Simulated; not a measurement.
Method: DFT PBE, scalar-relativistic, plane waves, PAW. Each cell gets a short relaxation within its symmetry: 420 eV, a coarse mesh through Γ, smearing of 0.15 eV, at most 16 steps to 0.08 eV/Å and 0.8 GPa. Magnetic atoms start with parallel moments. Energies are free energies per atom, good to about 0.1 eV/atom between metallic cells, end volumes are rough, and groups of ends are read at 0.1 Å.

Two trial cells of Na₂Fe₂S₃, not yet relaxed:

A.

```
CELL_PARAMETERS angstrom
3.30919 1.91056 4.14618
-3.30919 1.91056 4.14618
0.00000 -3.82113 4.14618
ATOMIC_POSITIONS crystal
Na 0.50000 0.50000 0.50000
Na 0.00000 0.00000 0.00000
Fe 0.29699 0.29699 0.29699
Fe 0.70301 0.70301 0.70301
S 0.00000 0.00000 0.50000
S 0.50000 0.00000 0.00000
S 0.00000 0.50000 0.00000
```

B.

```
CELL_PARAMETERS angstrom
4.23638 0.00000 0.00000
-2.11819 3.66881 0.00000
0.00000 0.00000 9.90792
ATOMIC_POSITIONS crystal
Na 0.00000 0.00000 0.88518
Na 0.00000 0.00000 0.11482
Fe 0.00000 0.00000 0.58824
Fe 0.00000 0.00000 0.41176
S 0.60013 0.00000 0.50000
S 0.00000 0.60013 0.50000
S 0.39987 0.39987 0.50000
```

**Question.** Which is lower as given, and which after relaxing?

**Answer.** As given, A is lower by 1.65 eV/atom. Relaxed, A is lower by 0.74 eV/atom, so the order holds. A goes from R-3m at 22.5 Å³/atom to R-3m at 27.3 Å³/atom and gains 0.57 eV/atom. B goes from P-62m at 22.0 Å³/atom to P-62m at 42.3 Å³/atom and gains 1.48 eV/atom. The closest pair in A goes from Fe–S at 2.51 Å to Fe–S at 2.16 Å. The closest pair in B goes from Fe–Fe at 1.75 Å to Fe–S at 2.17 Å. At the end: counting S atoms around Fe and Na (those within 1.25 times the shortest such distance or 1.15 times the sum of covalent radii; a plus sign parts nearer from farther groups; the shortest distance is added where it is long for a bond; a slash parts the counts of unlike sites), A has Na 6/6 from 3.6 Å, Fe 3 and B has Na 3+3 from 4.6 Å, Fe 3.

No dispersion correction is applied, so the spacing and binding between layers, chains or molecules are poorly described (P-62m), and this can change margins and order among such cells. No Hubbard U is applied to the 3d shell of Fe. Other magnetic orders may lie lower.

Of two of the runs behind this (PBE cell relaxation; inputs of 7 atoms), the shorter needed 71 s of wall time and the longer 3.1 min, on one thread of Arm Neoverse V1. Launch command: `dft run input.yaml --threads 1 --pin off --max-ram 2560MiB --backend cpu --events-out ev --progress --plain --runs-dir out`. The hosts were shared with other jobs. The program was a development build.
